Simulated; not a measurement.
Theory: DFT PBE, scalar-relativistic, plane waves, PAW. All cells share a 420 eV cutoff and Γ-centred k meshes spaced at most about 0.3 Å⁻¹ (about 0.25 or finer for metals, 2π included). No spin polarisation.

These are static total energies at zero pressure.

Question: Which of these relaxed structures of Na4AlO is the lowest in energy?
A.

```cif
data_structure
_symmetry_space_group_name_H-M 'P4/mbm'
_symmetry_Int_Tables_number 127
_cell_length_a 6.1425
_cell_length_b 6.1425
_cell_length_c 7.7084
_cell_angle_alpha 90.000
_cell_angle_beta 90.000
_cell_angle_gamma 90.000
_cell_volume 290.84
loop_
_atom_site_label
_atom_site_type_symbol
_atom_site_symmetry_multiplicity
_atom_site_Wyckoff_symbol
_atom_site_fract_x
_atom_site_fract_y
_atom_site_fract_z
_atom_site_occupancy
Na1 Na 4 e 0.50000 0.50000 0.29831 1
Na2 Na 4 g 0.80809 0.30809 0.00000 1
Al1 Al 2 c 0.00000 0.50000 0.50000 1
O1 O 2 a 0.50000 0.50000 0.00000 1
```

B.

```cif
data_structure
_symmetry_space_group_name_H-M 'P4/mcc'
_symmetry_Int_Tables_number 124
_cell_length_a 6.5686
_cell_length_b 6.5686
_cell_length_c 6.0623
_cell_angle_alpha 90.000
_cell_angle_beta 90.000
_cell_angle_gamma 90.000
_cell_volume 261.56
loop_
_atom_site_label
_atom_site_type_symbol
_atom_site_symmetry_multiplicity
_atom_site_Wyckoff_symbol
_atom_site_fract_x
_atom_site_fract_y
_atom_site_fract_z
_atom_site_occupancy
Na1 Na 8 m 0.75764 0.37212 0.00000 1
Al1 Al 2 a 0.00000 0.00000 0.75000 1
O1 O 2 c 0.50000 0.50000 0.75000 1
```

C.

```cif
data_structure
_symmetry_space_group_name_H-M 'Immm'
_symmetry_Int_Tables_number 71
_cell_length_a 3.5048
_cell_length_b 3.7103
_cell_length_c 23.7119
_cell_angle_alpha 90.000
_cell_angle_beta 90.000
_cell_angle_gamma 90.000
_cell_volume 308.35
loop_
_atom_site_label
_atom_site_type_symbol
_atom_site_symmetry_multiplicity
_atom_site_Wyckoff_symbol
_atom_site_fract_x
_atom_site_fract_y
_atom_site_fract_z
_atom_site_occupancy
Na1 Na 4 j 0.50000 0.00000 0.57560 1
Na2 Na 4 j 0.00000 0.50000 0.69170 1
Al1 Al 2 b 0.50000 0.00000 0.00000 1
O1 O 2 c 0.50000 0.50000 0.00000 1
```

Answer: C. The next of these, B, lies 147 meV/atom higher. Forms: C Immm; B P4/mcc; A P4/mbm. Counting Al or Na atoms around O (for each partner element, those within 1.25 times its shortest distance or 1.15 times the sum of covalent radii, where it is the nearest in units of that sum or under 1.3): C has O 6; B has O 8; A has O 6. All come from invented guesses.

The k mesh leaves some 4 meV/atom of noise in the energy of each metallic cell. Cells relaxed within their symmetry can be saddle points. Some candidate types were left out of the draw beforehand, so a known form may be missing.
